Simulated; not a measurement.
TiRu, a known structure type with other elements, at an estimated volume

```
CELL_PARAMETERS angstrom
2.97178 0.00000 0.00000
0.00000 2.97178 0.00000
0.00000 0.00000 2.97178
ATOMIC_POSITIONS crystal
Ru 0.50000 0.50000 0.50000
Ti 0.00000 0.00000 0.00000
```

Single point with PBEsol, no spin polarisation. Cutoff 420 eV, PAW datasets, 11×11×11 Γ-centred k mesh, cold filling (width 0.2174 eV).

(1) Metal or insulator?

(2) Give the Bader charges.

(3) Describe some of the short contacts.

(4) Is the cell too large or too small?

Origin: a known structure type with other elements, at an estimated volume, so it need not be a known compound. Caveats: atoms or cell far from equilibrium; wide smearing.

Results:

(1) It is a metal, with about 0.5 states/eV a cell as the mean within 0.25 eV of the Fermi level, mostly Ti d (51 %) and Ru d (28 %).

(2) Bader charges in e: Ti +1.26, Ru -1.26. In the mean Ti gives up most and Ru takes most.

(3) Ru–Ti at 2.57 Å: least valence density 0.37 e/Å³ and ELF 0.19 there. Ru–Ru at 2.97 Å: least valence density 0.32 e/Å³ and ELF 0.41 there. Ti–Ti at 2.97 Å: least valence density 0.21 e/Å³ and ELF 0.26 there. These are pseudo-fields; inside the PAW spheres they differ from the all-electron ones.

(4) The pressure is 20.1 GPa (compression positive), so with the atoms held at these fractions the cell would first expand.

Cost: the run behind this (2 atoms in its input) needed 11 s on one thread (processor not recorded). The program was a development build.
